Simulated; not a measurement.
Input

```yaml
crystal:
  lattice:
    - [2.632168262, 0.0, 0.0]
    - [-1.316084131, 2.2795245819, 0.0]
    - [0.0, 0.0, 9.7110707266]
  atoms:
    - { symbol: P, position: [0.0, 1.0, 1.0] }
    - { symbol: P, position: [0.0, 1.0, 0.5] }
    - { symbol: P, position: [0.3333333333, 0.6666666667, 0.25] }
    - { symbol: P, position: [0.6666666667, 0.3333333333, 0.75] }
hamiltonian:
  xc: lda
  pseudopotentials:
    kind: paw
    paw:
      P: "pseudopotentials/P.paw"
basis:
  ecutwfc: 420
  fft_grid_basis: typed
kpoints:
  mp_grid: { grid: [18, 18, 5], shift: [0, 0, 0] }
magnetization:
  spin_polarized: false
scf:
  occupations: { method: fermi_dirac, width: 0.1 }
output:
  stress: true
```

Output

```
Warning: the record states the generating functional pbe (its physics header spells it `PBE`), which answers neither for hamiltonian.xc's functional nor for the lda family's — results may be inconsistent (PPs are generated against a specific XC)
Engine: dft, aarch64-unknown-linux-gnu
Pseudopotentials: kind: paw
Pseudopotential: P, paw, valence charge 5, recommended cutoff 420 eV (normal) 
Functional definition: SPW92
  exchange = slater_x
  correlation = pw_c
Crystal: 4 atoms, lattice volume = 58.267 Å³
Basis set: ecut = 420 eV, 1155 PW (Γ)
Bands: 14, of which v1, the nominal top of the filled ones, is band 10 counted from 1 (9 counted from 0)
Symmetry: 24 space group operations
Space group: P63/mmc (ITA 194), of the structure as read, at distance tolerance 3.9e-5 Å
k-points: 111 of 1620
Non-local potential: P, projectors of the file, l = 0: 2, l = 1: 2, l = 2: 2
PAW form: soft (Blöchl's): semilocal exchange-correlation on the pseudo side does not see the compensation charge
PAW frozen core: P, regenerated for the run's functional, and the local potential with it (the file was generated under x = pbe(κ = 0.804, μ = 0.2195149727645171), c = pbe(β = 0.06672455060314922))
PAW one-centre angular grid: P, 110 points (default); XC on 64 Gauss nodes
Initial density: superposition of atomic densities (neutral atoms: chi_scale 0, normalization atom), corrected by the library's trained network
Initial wavefunctions: pseudopotential atomic-orbital guess
Functional: x = slater, c = lda
SCF iter   1: F=—  HF=-2901.133817 eV  |F-HF|=—  |Δ(HF+E_count)|=         —  Δρ=4.82e-3  dr2=8.30e-3  ethr=1.77e-3  ⟨swp⟩=7.0  Hψ=22643  notcnv=0  defer=5
automatic band count: the SCF goes on with 18 bands, as 14 were too few: the levels above may hold too much charge
SCF iter   2: F=—  HF=-2901.131245 eV  |F-HF|=—  |Δ(HF+E_count)|=   2.57e-3  Δρ=2.69e-3  dr2=2.70e-3  ethr=4.15e-5  ⟨swp⟩=1.4  Hψ=3019  notcnv=0
SCF iter   3: F=—  HF=-2901.130310 eV  |F-HF|=—  |Δ(HF+E_count)|=   9.35e-4  Δρ=1.99e-4  dr2=1.88e-5  ethr=1.35e-5  ⟨swp⟩=2.8  Hψ=3096  notcnv=0
SCF iter   4: F=—  HF=-2901.130300 eV  |F-HF|=—  |Δ(HF+E_count)|=   9.99e-6  Δρ=4.01e-5  dr2=3.86e-7  ethr=9.39e-8  ⟨swp⟩=2.2  Hψ=3037  notcnv=0
iter 5 did not close the SCF: its close was put off for the readings that it lacked (scf_convergence_deferred on its scf_iter line)
SCF iter   5: F=-2901.130300 eV  HF=-2901.130300 eV  |F-HF|=1.05e-8  |Δ(HF+E_count)|=   4.62e-7  Δρ=6.04e-6  dr2=1.66e-8  ethr=1.93e-9  ⟨swp⟩=2.0  Hψ=2888  notcnv=0
SCF iter   6: F=-2901.130300 eV  HF=-2901.130300 eV  |F-HF|=2.36e-10  |Δ(HF+E_count)|=   7.42e-9  Δρ=8.83e-7  dr2=4.11e-10  ethr=8.32e-11  ⟨swp⟩=1.5  Hψ=5552  notcnv=0
SCF 1 converged in 6 iterations: F = -2901.130300 eV  dr2 = 4.11e-10
SCF converged after 6 iterations
Free energy (F): -2901.130300 eV
Harris-Foulkes:  -2901.130300 eV  (|F-HF|=2.36e-10)
Internal energy: -2901.056287 eV  (E = F + TS)
E sigma→0 (E₀):  -2901.093293 eV
Entropy (-TS):   -0.074013 eV (-18.503 meV/atom)
Fermi energy:    10.879239 eV
--- Per-component energies (eV) ---
  E_band       = 89.266876
  E_kinetic    = 279.617050
  E_local      = -80.862453  (includes V_loc(G=0)·N_el)
  E_nonlocal   = 139.618124
  E_hartree    = 13.586839
  E_xc         = -244.517750
  E_vxc        = -243.474728  (∫ρ·V_xc dr)
  E_paw        = -2159.512346  (= ΣΔE_a)
  E_vpaw       = -32.804764  (= ΣTr[D̂ρ^β])
  E_aug_tail   = 0.000015  (compensation charges beyond the density's cutoff)
  E_ewald      = -849.455172
  E_core_change = 0.469406  (= ΣΔE_core)
  E_smearing   = -0.074013  (= −TS)
  E_closure    = 0.000000  (closes the sum)
  Σ components = -2901.130300   (vs F -2901.130300, Δ=0.00e0)
--- Stress (GPa, compression-positive) ---
       -4.228140       0.000000       0.000000
        0.000000      -4.228140       0.000000
        0.000000       0.000000      -3.051300
  P = ⅓ Tr σ = -3.8359 GPa (-38.359 kbar)
```

The run behind this (4 atoms in its input) needed 3.8 s on 2 threads (processor not recorded). The program was a development build.
